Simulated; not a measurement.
**What a trial cell of SnSbTe relaxes into**

Level of theory: DFT PBE, scalar-relativistic, plane waves, PAW. Cutoff 420 eV, Γ-centred k mesh, Gaussian smearing, no spin polarisation in the final step.

SnSbTe was placed on the sites of a reported KLiSe cell (P4/nmm, No. 129), with Sn in place of K, Sb in place of Li, Te in place of Se, at a guessed volume.

```yaml
crystal:
  lattice:
    - [4.72233, 0.00000, 0.00000]
    - [0.00000, 4.72233, 0.00000]
    - [0.00000, 0.00000, 7.57015]
  atoms:
    - { symbol: Sn, position: [0.50000, 0.00000, 0.64530] }
    - { symbol: Sn, position: [0.00000, 0.50000, 0.35470] }
    - { symbol: Sb, position: [0.00000, 0.00000, 0.00000] }
    - { symbol: Sb, position: [0.50000, 0.50000, 0.00000] }
    - { symbol: Te, position: [0.50000, 0.00000, 0.19960] }
    - { symbol: Te, position: [0.00000, 0.50000, 0.80040] }
```

Cell and atoms relax at zero pressure; the relaxation can't lower the symmetry of the start. After a coarse first stage the cell is made exact in the group found at 0.06 Å.

Energies over the elements count from the elements' standard structures at the same level, with no empirical corrections.

Task: Describe the relaxed structure.

Result: It keeps P4/nmm (No. 129), but not the shape of the type it started on. Conventional cell: a = 4.325 Å, c = 9.959 Å. Around Sn lie 5 Te at 3.12–3.14 Å (next Sb at 3.75 Å); Sb is coordinated by 4 Sb at 3.06 Å; Te is coordinated by 5 Sn at 3.12–3.14 Å.

```cif
data_structure
_symmetry_space_group_name_H-M 'P4/nmm:1'
_symmetry_Int_Tables_number 129
_cell_length_a 4.3252
_cell_length_b 4.3252
_cell_length_c 9.9593
_cell_angle_alpha 90.000
_cell_angle_beta 90.000
_cell_angle_gamma 90.000
_cell_volume 186.31
loop_
_atom_site_label
_atom_site_type_symbol
_atom_site_symmetry_multiplicity
_atom_site_Wyckoff_symbol
_atom_site_fract_x
_atom_site_fract_y
_atom_site_fract_z
_atom_site_occupancy
Sn1 Sn 2 c 0.50000 0.00000 0.69285 1
Sb1 Sb 2 a 0.00000 0.00000 0.00000 1
Te1 Te 2 c 0.50000 0.00000 0.37916 1
```

Task: What are its volume, energy, density and gap?

Result: The volume per atom is 31.05 Å³ and the density is 6.56 g/cm³. The energy over the elements is 0.01 eV/atom and the gap on the 10×10×4 mesh is 0 eV (a metal).

The final run used a 10×10×4 mesh on its 6-atom cell and 0.10 eV smearing. The k mesh leaves about 4 meV/atom of noise in metals. Spin–orbit coupling is left out. Symmetry constrained the relaxation, so the result can be a saddle point.

Cost: 4 runs of about 17 core-minutes in all, on Arm Neoverse V1 (shared hosts).